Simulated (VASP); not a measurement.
# H₂: self-consistent run

H₂, molecule in box, 2 atoms in the cell. RevPBE; PAW potentials H (PBE set).

The cell is changed on purpose: last atom moved by 0.08 Å along z.

What the run is for: forces.

## Input

INCAR:
```
SYSTEM = H
  GGA = RE
  ISMEAR = 0
  SIGMA = 0.03
  LWAVE = .FALSE.
  LCHARG = .FALSE.
  ISIF = 0
  PREC = Accurate
  LASPH = .TRUE.
  LREAL = .FALSE.
  ALGO = Normal
  EDIFF = 1E-8
  NELM = 120
  GGA_COMPAT = .FALSE.
  ENCUT = 560
  EFERMI = MIDGAP
  NBANDS = 21
  ADDGRID = .FALSE.
```

KPOINTS:
```
k-points
0
Gamma
  1 1 1
```

POSCAR:
```
H
1.0
   10.0000000000      0.0000000000      0.0000000000
    0.0000000000     10.0000000000      0.0000000000
    0.0000000000      0.0000000000     10.0000000000
H
2
Direct
    0.5332300000      0.4921800000      0.5199500000
    0.4693700000      0.5120200000      0.4948500000
```

Commands:
```
cat potpaw_PBE.64/H/POTCAR > POTCAR
mpirun -np 1 vasp_gam > vasp.out
```

## Result

- Gap on the mesh (eV): 10.290
- Fermi level (eV): -5.364

Levels at the zone centre (eV from the valence top there):

| 1 | 2 |
|---|---|
| 0.000 | 10.290 |

The largest force is 1.281 eV/A.

VASP 6.6.1 took 60 s on 1 core (AMD EPYC 7R13 (Zen 3)), a shared host.
